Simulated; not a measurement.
The calculation used an electronic-structure code, DFT PBE, scalar-relativistic, plane waves, PAW. All cells share a 420 eV cutoff and Γ-centred k meshes spaced at most about 0.3 Å⁻¹ (about 0.25 or finer for metals, 2π included). No spin polarisation.

Temperature and zero-point effects are left out.

Two relaxed structures of Ta5F2:

1. Space group I4/mmm (No. 139), tetragonal, a = 3.245 Å, c = 26.294 Å. Around Ta on a site of symmetry 4mm lie 1 F at 1.87 Å, 4 Ta at 2.86 Å and 5 Ta at 3.24–3.41 Å; Ta on a second site of symmetry 4mm is surrounded by 8 Ta at 2.86 Å, 4 Ta at 3.24 Å and 1 Ta at 3.43 Å; Ta on a site of symmetry 4/mmm has 8 Ta at 2.86 Å and 6 Ta at 3.24–3.41 Å; around F lies 1 Ta at 1.87 Å.

2. Space group P-3m1 (No. 164), trigonal, a = 2.935 Å, c = 16.118 Å. Ta on a site of symmetry -3m is surrounded by 12 Ta at 2.93–3.03 Å; around Ta on a site of symmetry 3m lie 12 Ta at 2.93–3.03 Å; around Ta on a second site of symmetry 3m lie 3 F at 2.23 Å and 9 Ta at 2.93–3.03 Å; F has 3 Ta at 2.23 Å.

Problem. Which is lower in energy, and by how much?

Solution. They are level within the accuracy (4 meV/atom apart, with cell 1 the lower in these runs). Cell 1 has space group I4/mmm (No. 139), 19.8 Å³/atom and no gap on its mesh; cell 2 has space group P-3m1 (No. 164), 17.2 Å³/atom and no gap. Counting Ta atoms around F (those within 1.25 times the shortest such distance or 1.15 times the sum of covalent radii, 1.27 where that leaves under three), cell 1 has F 1 and cell 2 has F 3. Both come from invented guesses.

For metals, differences of a few meV/atom aren't resolved. Spin–orbit coupling, which can matter for Ta, is left out. In I4/mmm, P-3m1 an odd number of electrons in the primitive cell allows no gap without spin; a larger cell or a magnetic state could open one. A magnetic state wasn't ruled out in cells without spin, among them I4/mmm, P-3m1. Cells relaxed within their symmetry can be saddle points.
